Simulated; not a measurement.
Surface calculation: rocksalt MgO (100), 4 layers

The slab is cut from the rocksalt crystal, which needn't be the stable phase, as relaxed on PAW files (9.62 Å³/atom), with 16 Å of vacuum and a dipole correction:

```yaml
crystal:
  lattice:
    - [3.00795, 0.00000, 0.00000]
    - [0.00000, 3.00795, 0.00000]
    - [0.00000, 0.00000, 22.38080]
  atoms:
    - { symbol: Mg, position: [0.00000, 0.00000, 0.35745] }
    - { symbol: O, position: [0.50000, 0.50000, 0.35745] }
    - { symbol: Mg, position: [0.50000, 0.50000, 0.45248] }
    - { symbol: O, position: [0.00000, 0.00000, 0.45248] }
    - { symbol: Mg, position: [0.00000, 0.00000, 0.54752] }
    - { symbol: O, position: [0.50000, 0.50000, 0.54752] }
    - { symbol: Mg, position: [0.50000, 0.50000, 0.64255] }
    - { symbol: O, position: [0.00000, 0.00000, 0.64255] }
```

All numbers are PBE results (scalar-relativistic) from the program, with a Γ-centred 10×10×1 k mesh, Fermi–Dirac smearing of 0.02 eV, no spin polarisation. Methods: LAPW: all electrons, basis error target 1 meV/atom; PAW: frozen-core files, cutoff 420 eV.

The bulk energy comes from a cell in the slab's orientation on a 10×10×7 mesh. The surface energy is (E(slab) − N·E(bulk))/2A at zero smearing, the mean of both faces; thin slabs carry quantum-size effects.

Question: As cut, the LAPW slab lies 1.023 eV above 8 atoms of bulk. What surface energy is that?

Answer: Over two faces of 9.05 Å² it is 56.6 meV/Å², and times 16.02 J/m² per eV/Å² that gives γ = 0.906 J/m².

Question: What do relaxation and the other method give?

Answer: 

```csv
method,γ as cut (J/m²),γ relaxed (J/m²)
LAPW,0.906,0.887
PAW,0.904,0.885
```

Question: How do the spacings between the planes relax (positions relaxed on PAW files)?

Answer: From the bottom face up: d12 0.0 % of 2.127 Å, d23 0.0 % of 2.127 Å, d34 0.0 % of 2.127 Å. The outer plane rumples by 0.050 Å.

Question: Where do the band edges lie?

Answer: On the k mesh: gap 3.52 eV, valence top 5.24 eV below the vacuum level.

Question: A 1s core hole is made on one atom of each kind in every 1×1 cell (PAW hole dataset, neutral cell, valence without spin). What does it cost by layer?

Answer: layer 1 1303.32 eV, layer 2 1303.69 eV. Shifts between layers mean more than the absolute values, and a whole layer of holes screens otherwise than one hole.

Run times: 7 timed runs behind this (inputs of 4 to 8 atoms) took 0.84 to 36 s of wall time each (median 15 s), on 3 threads of Intel Xeon Platinum 8488C (Sapphire Rapids). Launch command: `dft run input.yaml --threads 3 --pin off --max-ram 8192MiB --backend cpu --events-out ev --progress --plain --runs-dir out`. The hosts were shared, and the program was a development build.
